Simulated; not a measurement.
## Li3Pb: from a trial structure to a relaxed crystal

Level of theory: DFT PBE, scalar-relativistic, plane waves, PAW. Cutoff 420 eV, Γ-centred k mesh, Gaussian smearing, no spin polarisation in the final step.

The start puts Li3Pb on the Ni3Sn (D0_19) structure type (P6_3/mmc, No. 194), with Pb in place of Sn, Li in place of Ni, at a guessed volume.

```yaml
crystal:
  lattice:
    - [5.95990, 0.00000, 0.00000]
    - [-2.97995, 5.16143, 0.00000]
    - [0.00000, 0.00000, 4.78374]
  atoms:
    - { symbol: Li, position: [0.83300, 0.66600, 0.25000] }
    - { symbol: Li, position: [0.16700, 0.83300, 0.75000] }
    - { symbol: Li, position: [0.33400, 0.16700, 0.25000] }
    - { symbol: Li, position: [0.16700, 0.33400, 0.75000] }
    - { symbol: Li, position: [0.83300, 0.16700, 0.25000] }
    - { symbol: Li, position: [0.66600, 0.83300, 0.75000] }
    - { symbol: Pb, position: [0.33333, 0.66667, 0.25000] }
    - { symbol: Pb, position: [0.66667, 0.33333, 0.75000] }
```

Cell and atoms relax at zero pressure; the relaxation can't lower the symmetry of the start.

Energies over the elements count from the elements' standard structures at the same level, with no empirical corrections.

Task: Which crystal results?

Result: It keeps P6_3/mmc (No. 194). The result has the Ni3Sn (D0_19) structure. Conventional cell: a = 6.072 Å, c = 4.895 Å. Li is coordinated by 8 Li at 2.95–3.12 Å and 4 Pb at 2.98–3.04 Å; Pb has 12 Li at 2.98–3.04 Å.

```xyz
8
Lattice="6.0718 0.0000 0.0000 -3.0359 5.2584 0.0000 0.0000 0.0000 4.8945" Properties=species:S:1:pos:R:3 pbc="T T T"
Li    3.0359    3.4559    1.2236
Li   -1.4750    4.3572    3.6709
Li    1.5609    0.9012    1.2236
Li    0.0000    1.8024    3.6709
Li    4.5109    0.9012    1.2236
Li    1.4750    4.3572    3.6709
Pb    0.0000    3.5056    1.2236
Pb    3.0359    1.7528    3.6709
```

Task: What are its volume, energy, density and gap?

Result: The volume per atom is 19.53 Å³. The density is 4.85 g/cm³. The energy over the elements is -0.28 eV/atom and the gap on the 6×6×8 mesh is 0 eV (a metal).

The final run used a 6×6×8 mesh on its 8-atom cell and 0.10 eV smearing. For metals, differences of a few meV/atom aren't resolved. Spin–orbit coupling is left out. Symmetry constrained the relaxation, so the result can be a saddle point.

Cost: 3 runs of about 1.6 core-minutes in all, on Arm Neoverse V1 (shared hosts).